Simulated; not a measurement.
## Two runs on FeN

The cell was built from the zincblende type and relaxed in the same program; it needn't be a known or the stable phase. The listed cell was then made from it by scaling, straining or moving an atom.

First run: DFT, PBE, all-electron LAPW, scalar-relativistic.

Command: `dft run input.yaml --threads 1 --pin off --max-ram 3072MiB --backend cpu --events-out ev --progress --plain --runs-dir out` The run took 90 s on 1 thread of Arm Neoverse V1, with other jobs on the host.

```yaml
crystal:
  lattice:
    - [0.0, 2.1394768982, 2.1394768982]
    - [2.1394768982, 0.0, 2.1394768982]
    - [2.1394768982, 2.1394768982, 0.0]
  atoms:
    - { symbol: Fe, position: [0.0, 0.0, 0.0], spin: 3.0 }
    - { symbol: "N", position: [0.25, 0.25, 0.25] }
magnetization:
  spin_polarized: true
kpoints:
  mp_grid: { grid: [13, 13, 13] }
scf:
  occupations: { method: fermi_dirac, width: 0.05 }
hamiltonian:
  xc: pbe
  pseudopotentials: { kind: all_electron, lapw: { basis_error: 0.0005 } }
output:
  forces: true
  stress: true
  eigenvalues: true
```

Result: converged; pressure -9.87 GPa; moment 0.00 μB; 12 SCF iterations.

The input is then changed:

```diff
@@ -10,5 +10,5 @@
   spin_polarized: true
 kpoints:
-  mp_grid: { grid: [13, 13, 13] }
+  mp_grid: { grid: [10, 10, 10] }
 scf:
   occupations: { method: fermi_dirac, width: 0.05 }
```

(1) Predict the outcome of the changed run.

Answers

(1) It converged; pressure -9.84 GPa; moment 0.00 μB; 12 SCF iterations.
